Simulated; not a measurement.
**TaTe: single point with PBE0**

TaTe:

```
Ta Te
1.0
     3.61695    0.00000    0.00000
     0.00000    3.61695    0.00000
     0.00000    0.00000    3.61695
Ta Te
1 1
Direct
  0.00000 0.00000 0.00000
  0.50000 0.50000 0.50000
```

The cell was built by a generator and needn't be a form met in nature.

- Program: an electronic-structure code
- Task: single point
- Functional: PBE0
- Potentials or basis: all-electron PAW datasets made for the crystal
- Cutoff: 450 eV (chosen from the basis error)
- k mesh: 4 × 4 × 4
- Occupations: fermi-dirac, width 0.05 eV
- Spin: no spin polarisation

The pressure is -20.4 GPa and the band gap on the k mesh is none (metal or under the smearing width).

Levels at points of the mesh, in eV from the Fermi level:
```csv
k point,band 17,band 18,band 19,band 20,band 21,band 22,band 23,band 24
"(0.00, 0.00, 0.00)",-15.95,-3.43,-3.43,-2.48,-2.48,-2.48,0.98,1.60
"(0.00, 0.00, -0.50)",-14.32,-9.28,-3.64,-3.64,-2.72,1.86,2.38,4.36
"(0.00, -0.50, -0.50)",-13.67,-6.66,-6.66,-4.20,-0.60,-0.47,-0.47,1.32
"(-0.50, -0.50, -0.50)",-12.24,-7.12,-7.12,-7.12,1.36,1.36,1.36,2.83
```

Wall time 10 min on 1 thread of AMD EPYC 7571, with other jobs on the host, peak memory 1.2 GiB.

Caveat: the k mesh is coarse (spacing up to 0.43 Å⁻¹), so the values aren't converged, least of all with exact exchange; the k mesh is thin for a metal, which can move the energy by tens of meV per atom; the program warned that the printed levels may be off, so bands, gaps and densities of states are rough. Spin-orbit coupling is left out, which matters for the levels of Ta, Te.
